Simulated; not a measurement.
## Polymorphs of Zn5S3O2

All numbers below come from DFT PBE, scalar-relativistic, plane waves, PAW. Settings: cutoff 420 eV, Γ-centred meshes spaced at most about 0.3 Å⁻¹, and about 0.25 Å⁻¹ or finer for metals (2π included), Gaussian smearing. No spin polarisation.

Formation energies are uncorrected and refer to the elements' standard structures at the same level (O₂ as a molecule).

These are static total energies at zero pressure. The comparison covers the computed candidates alone. The k mesh leaves some 4 meV/atom of noise in the energy of each metallic cell. No dispersion correction is applied, so the spacing and binding between layers, chains or molecules are poorly described (I4/mmm), and this can change margins and order among such cells. Kohn–Sham gaps at this level usually fall short of measured ones. The zero gap of I4/mmm, R-3m may come from the functional, which often closes small gaps. The reference form of S is held partly by dispersion forces, which this level lacks.

Invented guesses were relaxed alike, and ends that match in structure were merged. ΔE counts from the first row. Coordination counts O or S atoms around Zn (for each partner element, those within 1.25 times its shortest distance or 1.15 times the sum of covalent radii, where it is the nearest in units of that sum or under 1.3; the shortest distance is added where it exceeds 1.18 times the sum of covalent radii; a slash parts the counts of unlike sites). The ends were matched against large subsets of the Crystallography Open Database and the Materials Project, so a missing match doesn't prove that a structure is unreported.

| # | reached from | type and space group | atoms | Å³/atom | coordination | ΔE (meV/atom) | gap on mesh (eV) | in databases |
| --- | --- | --- | --- | --- | --- | --- | --- | --- |
| 1 | a relaxed cell, shaken at random and relaxed again | Imm2 (No. 44) | 10 | 16.6 | Zn 4 | 0 | 0.70 | no match |
| 2 | S and O ordered on zinc blende sites | I-4m2 (No. 119) | 10 | 16.6 | Zn 4 | 15 | 0.85 | no match |
| 3 | S and O ordered on rock salt sites | I4/mmm (No. 139) | 10 | 15.2 | Zn 2/5/6 | 295 | 0.00 | no match |
| 4 | S and O ordered on rock salt sites | R-3m (No. 166) | 10 | 13.8 | Zn 6/6 from 2.3 Å | 300 | 0.00 | no match |

The lowest: Space group Imm2 (No. 44), orthorhombic, a = 3.629 Å, b = 18.178 Å, c = 5.042 Å. Zn on a site of symmetry m has 1 O at 2.00 Å and 3 S at 2.32–2.37 Å; around Zn on a second site of symmetry m lie 2 O at 2.09 Å and 2 S at 2.32–2.33 Å; Zn on a site of symmetry mm2 is surrounded by 2 O at 2.03 Å and 2 S at 2.33 Å; S on a site of symmetry m is surrounded by 4 Zn at 2.32–2.37 Å; O has 4 Zn at 2.00–2.09 Å; 1 more site not described. Its energy over the elements is −0.989 eV/atom. Whether it is stable depends on the other phases of the system, which aren't compared here. An observed structure of this formula, if there is one, may be missing.

```
CELL_PARAMETERS angstrom
-1.81468 9.08891 2.52083
1.81468 -9.08891 2.52083
1.81468 9.08891 -2.52083
ATOMIC_POSITIONS crystal
Zn 0.78204 0.09636 0.68568
Zn 0.41068 0.09636 0.31432
Zn 0.06913 0.16890 0.90022
Zn 0.58871 0.08871 0.50000
Zn 0.26869 0.16890 0.09978
S 0.67932 0.87824 0.80108
S 0.87744 0.87744 0.00000
S 0.07716 0.87824 0.19892
O 0.27880 0.87342 0.40538
O 0.46804 0.87342 0.59462
```

The second: Space group I-4m2 (No. 119), tetragonal, a = 3.649 Å, c = 24.987 Å. Around Zn on a site of symmetry 2mm lie 2 O at 2.07 Å and 2 S at 2.31 Å; Zn on a second site of symmetry 2mm has 2 O at 2.07 Å and 2 S at 2.32 Å; around S on a site of symmetry 2mm lie 4 Zn at 2.32 Å; around O lie 4 Zn at 2.07 Å; 2 more sites not described. Counting O or S atoms around Zn, the first and the second both have Zn 4. Shaken at random and relaxed again, row 2 came back. Shaken at random and relaxed again, row 3 falls into row 1, 295 meV/atom lower, so it is a saddle point or a shallow minimum. Cells without such a test can be saddle points.

Space group I-4m2 (No. 119). a = 3.649 Å, b = 3.649 Å, c = 24.987 Å, α = 90.00°, β = 90.00°, γ = 90.00°
```tsv
atom	site	symmetry	x	y	z
Zn	4e	2mm.	0.5000	0.5000	0.1931
Zn	4e	2mm.	0.0000	0.0000	0.1145
Zn	2b	-4m2	0.5000	0.5000	0.0000
S	4f	2mm.	0.5000	0.0000	0.0573
S	2d	-4m2	0.5000	0.0000	0.2500
O	4f	2mm.	0.0000	0.5000	0.3463
```

Some candidate types were left out of the draw beforehand, so a known form may be missing.
